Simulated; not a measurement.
P2HNF4 — electric field gradients

The cell is a structure deposited in the COD whose atoms were relaxed with PBE, the cell held.

```xyz
32
Lattice="8.6900 0.0000 0.0000 0.0000 4.7200 0.0000 -6.9462 0.0000 11.9535" Properties=species:S:1:pos:R:3 pbc="T T T"
H     5.5408    1.3792    4.2542
H    -0.3238    3.7392    1.7225
H    -3.7969    3.3408    7.6992
H     2.0677    0.9808   10.2310
P     5.1039    1.6601    1.9232
P     0.1130    4.0201    4.0535
P    -3.3601    3.0599   10.0303
P     1.6308    0.6999    7.8999
P     3.5929    2.7393    4.1814
P     1.6240    0.3793    1.7953
P    -1.8491    1.9807    7.7720
P     0.1198    4.3407   10.1582
N     4.8963    1.8401    3.5987
N     0.3206    4.2001    2.3780
N    -3.1525    2.8799    8.3548
N     1.4232    0.5199    9.5755
F     2.9003    1.6505    5.1457
F     2.3166    4.0105    0.8310
F    -1.1565    3.0695    6.8077
F    -0.5728    0.7095   11.1225
F     5.2966    0.0551    1.8713
F    -0.0797    2.4151    4.1054
F    -3.5528    4.6649   10.0821
F     1.8235    2.3049    7.8481
F     4.3407    3.5296    5.3747
F     0.8762    1.1696    0.6020
F    -2.5969    1.1904    6.5788
F     0.8676    3.5504   11.3515
F     6.6804    1.9895    1.8297
F    -1.4635    4.3495    4.1471
F    -4.9366    2.7305   10.1238
F     3.2073    0.3705    7.8064
```

Atoms are numbered from 1 in the order listed; like atoms form one site, named after its first atom.

All values are calculated (DFT, r2SCAN, plane waves and PAW, scalar-relativistic, 500 eV cutoff, Γ-centred 3×5×2 k-points, Fermi–Dirac smearing 0.02 eV), not measured.

C_Q = eQV_zz/h, which is 24.18 MHz for Q = 1 b and V_zz = 10²¹ V/m²; η = (V_xx − V_yy)/V_zz. Directions are in the Cartesian axes of the cell vectors above, for the atom listed; none is given where the gradient is under 0.02 or η is above 0.95.

**Question.** Which values are expected at the nuclei?

**Answer.** 

```json
{"site": "H", "first atom": "1", "first shell": "1 N at 1.03 Å", "V_zz (10²¹ V/m²)": "3.28", "η": "0.13", "direction of V_zz (x, y, z)": "0.63 -0.45 0.64"}
{"site": "P5", "first atom": "5", "first shell": "2 F at 1.61–1.62 Å, 1 N at 1.70 Å", "V_zz (10²¹ V/m²)": "-17.32", "η": "0.22", "direction of V_zz (x, y, z)": "0.53 -0.36 0.77"}
{"site": "P9", "first atom": "9", "first shell": "2 F at 1.61 Å, 1 N at 1.69 Å", "V_zz (10²¹ V/m²)": "-17.23", "η": "0.24", "direction of V_zz (x, y, z)": "0.68 -0.57 0.47"}
{"site": "N", "first atom": "13", "first shell": "1 H at 1.03 Å, 2 P at 1.69–1.70 Å", "V_zz (10²¹ V/m²)": "-6.91", "η": "0.27", "direction of V_zz (x, y, z)": "0.57 0.82 0.00"}
{"site": "F17", "first atom": "17", "first shell": "1 P at 1.61 Å", "V_zz (10²¹ V/m²)": "16.98", "η": "0.09", "direction of V_zz (x, y, z)": "0.43 0.68 -0.60"}
{"site": "F21", "first atom": "21", "first shell": "1 P at 1.62 Å", "V_zz (10²¹ V/m²)": "17.20", "η": "0.11", "direction of V_zz (x, y, z)": "-0.11 0.99 0.03"}
{"site": "F25", "first atom": "25", "first shell": "1 P at 1.61 Å", "V_zz (10²¹ V/m²)": "17.31", "η": "0.10", "direction of V_zz (x, y, z)": "0.46 0.48 0.75"}
{"site": "F29", "first atom": "29", "first shell": "1 P at 1.61 Å", "V_zz (10²¹ V/m²)": "17.31", "η": "0.10", "direction of V_zz (x, y, z)": "0.98 0.21 -0.05"}
```

At F17, F21, F25 and F29 V_zz points along its bond to P (within 1°) in each case. At P5 and N V_zz stands upright on the plane through its three neighbours (within 12°) in each case. At H V_zz points along its bond to N (within 1°).

The largest force is 0.7 eV/Å, so the atoms aren't at the calculated equilibrium and relaxing them would move these values. The entry's hydrogen positions were far off; the other atoms hardly move on relaxation.

Cost: the run behind this (32 atoms in its input) took 2.2 min on one thread of Intel Xeon Platinum 8259CL (Skylake/Cascade Lake). Launch command: `dft run input.yaml --threads 1 --pin off --max-ram 3072MiB --backend cpu --events-out ev --progress --plain --runs-dir out`. The host was shared, so the time is rough. The program was a development build.
